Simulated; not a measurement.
What a trial cell of Na2HfO2 relaxes into

These are results of DFT PBE, scalar-relativistic, plane waves, PAW, not measurements. Cutoff 420 eV, Γ-centred k mesh, Gaussian smearing, no spin polarisation in the final step.

Na2HfO2 was placed on the sites of a reported CaIn2P2 cell (P6_3/mmc, No. 194), with Hf in place of Ca, O in place of In, Na in place of P, at a guessed volume.

```xyz
10
Lattice="3.5661 0.0000 0.0000 -1.7830 3.0883 0.0000 0.0000 0.0000 15.4347" Properties=species:S:1:pos:R:3 pbc="T T T"
Na    0.0000    2.0589    6.1244
Na    1.7830    1.0294   13.8417
Na    0.0000    2.0589    1.5930
Na    1.7830    1.0294    9.3104
Hf    0.0000    0.0000    7.7174
Hf    0.0000    0.0000    0.0000
O     1.7830    1.0294    5.0833
O     0.0000    2.0589   12.8007
O     1.7830    1.0294    2.6341
O     0.0000    2.0589   10.3515
```

Cell and atoms relax at zero pressure; the relaxation can't lower the symmetry of the start. After a coarse first stage the cell is made exact in the group found at 0.06 Å.

The zero of energy is the elements' standard structures at the same level (O₂ as a molecule); no fitted shifts are applied.

**Question.** What does it relax into?

**Answer.** It keeps P6_3/mmc (No. 194), but not the shape of the type it started on. Conventional cell: a = 3.196 Å, c = 18.062 Å. Na is coordinated by 3 O at 2.53 Å; Hf is coordinated by 6 O at 2.20 Å; O has 3 Hf at 2.20 Å and 3 Na at 2.53 Å.

```xyz
10
Lattice="3.1959 0.0000 0.0000 -1.5979 2.7677 0.0000 0.0000 0.0000 18.0618" Properties=species:S:1:pos:R:3 pbc="T T T"
Na    0.0000    1.8451    6.0962
Na    1.5979    0.9226   15.1272
Na    0.0000    1.8451    2.9347
Na    1.5979    0.9226   11.9656
Hf    0.0000    0.0000    9.0309
Hf    0.0000    0.0000    0.0000
O     1.5979    0.9226    7.8251
O     0.0000    1.8451   16.8560
O     1.5979    0.9226    1.2058
O     0.0000    1.8451   10.2367
```

**Question.** What are its volume, energy, density and gap?

**Answer.** The volume per atom is 15.98 Å³. The density is 5.33 g/cm³ and the energy over the elements is -1.85 eV/atom. The gap on the 12×12×2 mesh is 0 eV (a metal).

The final run used a 12×12×2 mesh on its 10-atom cell and 0.10 eV smearing. For metals, differences of a few meV/atom aren't resolved. Spin–orbit coupling is left out. Symmetry constrained the relaxation, so the result can be a saddle point.

Cost: 3 runs of about 4.4 core-minutes in all, on Arm Neoverse V1 (shared hosts).